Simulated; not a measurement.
Input and command of a plane-wave DFT calculation:

```yaml
crystal:
  lattice:
    - [6.7672940983, 0.0, 0.0]
    - [-3.3836470491, 5.860648604, 0.0]
    - [0.0, 0.0, 5.4992829961]
  atoms:
    - { symbol: Cs, position: [0.3333333333, 0.6666666667, 0.5] }
    - { symbol: Cs, position: [0.6666666667, 0.3333333333, 0.5] }
    - { symbol: Zr, position: [0.0, 0.0, 0.0] }
    - { symbol: F, position: [0.2471886987, 0.0, 0.2109160125] }
    - { symbol: F, position: [0.0, 0.2471886987, 0.2109160125] }
    - { symbol: F, position: [0.7528113013, 0.7528113013, 0.2109160125] }
    - { symbol: F, position: [0.0, 0.7528113013, 0.7890839875] }
    - { symbol: F, position: [0.7528113013, 0.0, 0.7890839875] }
    - { symbol: F, position: [0.2471886987, 0.2471886987, 0.7890839875] }
basis:
  ecutwfc: 420
kpoints:
  mp_grid: { grid: [6, 6, 4] }
hamiltonian:
  xc: pbe
scf:
  occupations: { method: gaussian, width: 0.02 }
output:
  forces: true
  stress: true
  eigenvalues: true
relax:
  adjacent_minimum: "off"
  f_tol: 0.01
  max_steps: 80
  cell: { stress_tol: 0.05 }
```

```bash
dft run input.yaml --threads 1 --pin off --max-ram 2560MiB --backend cpu --events-out ev --progress --plain --runs-dir out
```

Processor: Intel(R) Xeon(R) 6975P-C (Granite Rapids), 1 thread, on a host shared with other jobs.

Question: How long does it run, and how much memory does it take?

Answer: About 36 s on 1 thread of Intel(R) Xeon(R) 6975P-C (Granite Rapids), on a shared host, peak memory 0.63 GiB. It solves 45 bands at 24 k points (the mesh reduced by the symmetry that the task leaves, which can be less than the crystal's) with about 4253 plane waves (on the last cell), in 33 SCF iterations over 6 ionic steps.
